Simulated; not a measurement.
Space group P-6m2 (No. 187). a = 3.216 Å, b = 3.216 Å, c = 19.304 Å, α = 90.00°, β = 90.00°, γ = 120.00°
```tsv
atom	site	symmetry	x	y	z
Hf	2h	3m.	0.3333	0.6667	0.8914
Hf	2h	3m.	0.3333	0.6667	0.6305
Hf	1b	-6m2	0.0000	0.0000	0.5000
Hf	2g	3m.	0.0000	0.0000	0.2365
Cl	1a	-6m2	0.0000	0.0000	0.0000
```

Equation of state of this Hf7Cl structure (not necessarily the ground state), with shape and atoms relaxed at each volume where symmetry leaves them free. It has no gap at any of these volumes. Computed with an electronic-structure code, DFT PBE, scalar-relativistic, plane waves, PAW.

Plane waves to 420 eV, a k mesh through Γ of 12×12×2 on the computed 8-atom cell and Gaussian smearing (0.10 eV); no spin polarisation.

```tsv
V (Å³/atom)	E − E(largest V) (meV/atom)	P (GPa)
19.021	62.19	16.21
19.669	7.21	11.15
20.318	-28.89	6.84
20.966	-48.82	3.13
21.614	-54.97	-0.02
22.263	-49.48	-2.69
22.911	-34.01	-5.00
23.776	0.00	-7.62
```

Fit a third-order Birch–Murnaghan equation, E = E0 + (9V0B0/16)·[(x − 1)³B0' + (x − 1)²(6 − 4x)] with x = (V0/V)^(2/3), to E(V).

V0 = 21.62 Å³/atom, B0 = 96 GPa, B0' = 4.2.

Spin-orbit coupling is left out, which matters for the bands of heavy elements. Spin polarisation was left out, and a magnetic state may lie lower.

The cell was found from a proposed guess, not taken from experiment.

Of two of the runs behind this (PBE cell relaxation; inputs of 8 atoms), the shorter needed 23 s of wall time and the longer 2 min, on one thread of AMD EPYC 9R45 (Zen 5). Launch command: `dft run input.yaml --threads 1 --pin off --max-ram 2560MiB --backend cpu --events-out ev --progress --plain --runs-dir out`. The hosts were shared with other jobs. The program was a development build.
